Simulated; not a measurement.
# 4 guesses for Zn2S and where they end

Method: DFT PBE, scalar-relativistic, plane waves, PAW. All cells share a 420 eV cutoff and Γ-centred k meshes spaced about 0.3 Å⁻¹ or finer (0.25 for metals, 2π included). No spin polarisation in the final relaxations.

Each guess was relaxed in cell and atoms at zero pressure, within the symmetry of its start. All energies are static (0 K, no zero-point motion). Coordination counts S atoms around Zn (those within 1.25 times the shortest such distance or 1.15 times the sum of covalent radii; a plus sign parts nearer from farther groups; the shortest distance is added where it exceeds 1.18 times the sum of covalent radii; a slash parts the counts of unlike sites).

```tsv
guess	made from	start group	V start (Å³/atom)	end group	V end (Å³/atom)	coordination at the end	gap on mesh (eV)	E over the lowest end (meV/atom)
1	V2H type	C2/m	14.3	?	?	?	?	?
2	a cell proposed by chemical analogy	Pnma	16.8	Pnma	19.1	Zn 1/3	0.25	105
3	a cell proposed by chemical analogy	P-4m2	18.0	P-4m2	19.1	Zn 2/2 from 3.5 Å/4	0	0
4	Ta2Se type	P4/nmm	16.7	P4/nmm	17.4	Zn 1/4+1	0	126
```

Guess 1 as it starts:

```
Zn S
1.0
     2.53333   -1.68192    0.00000
     2.53333    1.68192    0.00000
    -0.64609    0.00000    5.02767
Zn S
2 1
Direct
  0.26961 0.26961 0.73227
  0.73039 0.73039 0.26773
  0.00000 0.00000 0.00000
```

Question: Fill in the missing row: what does this guess relax into, and where does it rank?

Answer: It ends in the anti-cadmium iodide type, space group P-3m1 (No. 164), with a = 3.526 Å, c = 4.833 Å, 17.3 Å³/atom and no gap. It lies 151 meV/atom over the lowest end, above guess 4 and so the highest of the set. Counting S atoms around Zn, this end has Zn 3 and the lowest (guess 3) has Zn 2/2 from 3.5 Å/4.

```
Zn S
1.0
     3.52624    0.00000    0.00000
    -1.76312    3.05381    0.00000
     0.00000    0.00000    4.83313
Zn S
2 1
Direct
  0.33333 0.66667 0.30577
  0.66667 0.33333 0.69423
  0.00000 0.00000 0.00000
```

The zero of energy is the elements' standard structures at the same level; no fitted shifts are applied.

Question: Is the lowest end bound against the elements?

Answer: Yes: its formation energy is −0.38 eV/atom. A negative formation energy is needed for stability but isn't enough: competing phases decide.

Weakly bound directions are ill-defined at this level, which has no dispersion term (Pnma), and this can change margins and order among such cells. Kohn–Sham gaps at this level usually fall short of measured ones. The reference form of S is held partly by dispersion forces, which this level lacks. The P-4m2 cell has imaginary phonons, to 50i cm⁻¹ on its k mesh, which in a cell without a gap can be an artefact. Without a clear test, and held by symmetry: Pnma, P4/nmm and P-3m1. A lower structure may well exist outside this small set. Some structure types and database cells were kept out of the candidates from the start, so a known form may be missing.

The lowest cell looks less like a true zinc(I) sulfide than like a partial separation into zinc sulfide and zinc metal. One Zn site has four S neighbours, while another has none nearer than 3.5 Å, too far for a normal Zn–S bond. The driving force is probably the preference of zinc for the divalent state: Zn2S has two valence electrons per formula more than S can take up, and these must occupy Zn 4s-derived states, either spread over a metallic network or paired in Zn–Zn bonds. Such pairing may explain the small gap of the Pnma end, but it doesn't make that cell the lowest. Fourfold contact with S isn't sufficient either, since the P4/nmm end also has it and lies 126 meV/atom up.

The negative formation energy probably reflects the strength of Zn–S bonding rather than any particular stability of this composition. Because ZnS is itself strongly bound, decomposition into ZnS and Zn is the likely outcome, though that reaction energy isn't computed here.

Cost: 8 of the runs behind this (inputs of 3 to 12 atoms; 1 unconverged or failed) lasted 43 s to 8.4 min of wall time each (median 2.3 min), on one thread of Arm Neoverse V2. Launch command: `dft run input.yaml --threads 1 --pin off --max-ram 2560MiB --backend cpu --events-out ev --progress --plain --runs-dir out`. The hosts were shared, so the times are rough. The program was a development build.
